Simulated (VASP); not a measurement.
## CdTe (wurtzite): gaps by functional in VASP

```
Cd Te
1.0
     4.63411    0.00000    0.00000
    -2.31705    4.01326    0.00000
     0.00000    0.00000    7.59631
Cd Te
2 2
Direct
  0.33333 0.66667 0.00027
  0.66667 0.33333 0.50027
  0.33333 0.66667 0.37473
  0.66667 0.33333 0.87473
```

All runs share this cell. Band v is the last that the valence electrons fill when counted band by band, and c is the next. A negative gap between them is a band overlap, as in a metal.

| level | gap (eV) | least direct gap (eV) | pressure (GPa) |
| --- | --- | --- | --- |
| PBE | 0.69 | 0.69 | 1.1 |
| LDA | 0.47 | 0.47 | -2.5 |
| PBEsol | 0.59 | 0.59 | -1.1 |

Time and hardware: 3 timed runs behind this (inputs of 4 atoms) took 81 to 87 s of wall time each, on one MPI rank of Intel Xeon Platinum 8488C. The hosts were shared, so the times are rough.
